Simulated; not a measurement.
# ThRh2Si2 (ThCr2Si2 type): other levels of theory at one geometry

The task here is to estimate one member of a computed series from the others.

Program: an electronic-structure code. Level of theory: DFT at several levels, plane waves, PAW. These are calculated values, not measurements.

2 further runs of the same task are left out: 2 that didn't finish.

### The system as given

It takes space group I4/mmm (No. 139, tetragonal). Conventional cell: a = 4.116 Å, b = 4.116 Å, c = 10.166 Å, α = 90.00°, β = 90.00°, γ = 90.00°. Around Th (site symmetry 4/mmm) lie 8 Si at 3.16 Å and 8 Rh at 3.27 Å. Rh (site symmetry -4m2) is surrounded by 4 Si at 2.44 Å. Si (site symmetry 4mm) has 4 Rh at 2.44 Å and 1 Si at 2.47 Å and 4 Th at 3.16 Å as nearest neighbours.

Coordinates:

```
Th Rh Si
1.0
    -2.05815    2.05815    5.08282
     2.05815   -2.05815    5.08282
     2.05815    2.05815   -5.08282
Th Rh Si
1 2 2
Direct
  0.00000 0.00000 0.00000
  0.75000 0.25000 0.50000
  0.25000 0.75000 0.50000
  0.37872 0.37872 0.00000
  0.62128 0.62128 0.00000
```

This cell comes from an earlier session at PBE: 17.225 Å³/atom at -0.01 GPa, on a 10×10×10 mesh, metallic.

Levels to run: PBE+SOC; r²SCAN; PBEsol; LDA. Hardware: 4 threads of Arm Neoverse V1, shared host.

The first run:

Input file input.yaml:

```yaml
crystal:
  lattice:
    - [-2.0581452831, 2.0581452831, 5.082822336]
    - [2.0581452831, -2.0581452831, 5.082822336]
    - [2.0581452831, 2.0581452831, -5.082822336]
  atoms:
    - { symbol: Th, position: [0.0, 0.0, 0.0] }
    - { symbol: Rh, position: [0.75, 0.25, 0.5] }
    - { symbol: Rh, position: [0.25, 0.75, 0.5] }
    - { symbol: Si, position: [0.3787164366, 0.3787164366, 0.0] }
    - { symbol: Si, position: [0.6212835634, 0.6212835634, 0.0] }
basis:
  ecutwfc: 420
  ecutrho_ratio: 4
kpoints:
  mp_grid: { grid: [10, 10, 10] }
hamiltonian:
  xc: pbe
scf:
  occupations: { method: gaussian, width: 0.05 }
output:
  forces: true
  stress: true
  eigenvalues: true
  populations: true
  hubbard: { sites: [{ species: Th, l: f }] }
  dos: { projected: true, de: 0.02 }
  write_density: true
  write_potential: true
  elf: true
  volumetric_format: npy
magnetization:
  noncollinear: true
  spin_orbit: true
```

The run is started by

```console
dft run input.yaml --threads 4 --pin off --max-ram 8192MiB --backend cpu --events-out ev --progress --plain --runs-dir out
```

Steps of the session up to this table: PBE+SOC; r²SCAN; PBEsol; LDA.

One of the session's tables, all rows but one given; the rest of the session is left out.

```
  level  pressure (GPa)
    PBE             0.0
    LDA            -8.6
 PBEsol            -5.4
PBE+SOC            -0.2
 r²SCAN               ?
```

Q: Estimate the row for r²SCAN from the others.

As computed: pressure (GPa): -2.0. In the column «pressure (GPa)» it lies between PBEsol (-5.4) and PBE+SOC (-0.2).

The pressure runs from -8.6 GPa (LDA) to 0.0 GPa (PBE); a negative pressure means that level wants a smaller cell, a positive one a larger cell. Total energies of different levels have different zeros and can't be compared.

Wall times with 5 atoms in the input: LDA single point, 6.2 s; PBEsol single point, 6.4 s; r2SCAN single point, 16 s; PBE single point, 37 s; PBE single point with spin-orbit coupling, 62 s. They ran on 4 threads of Arm Neoverse V1. Each time covers all that its run computed. The machines were shared, and the program was a development build.
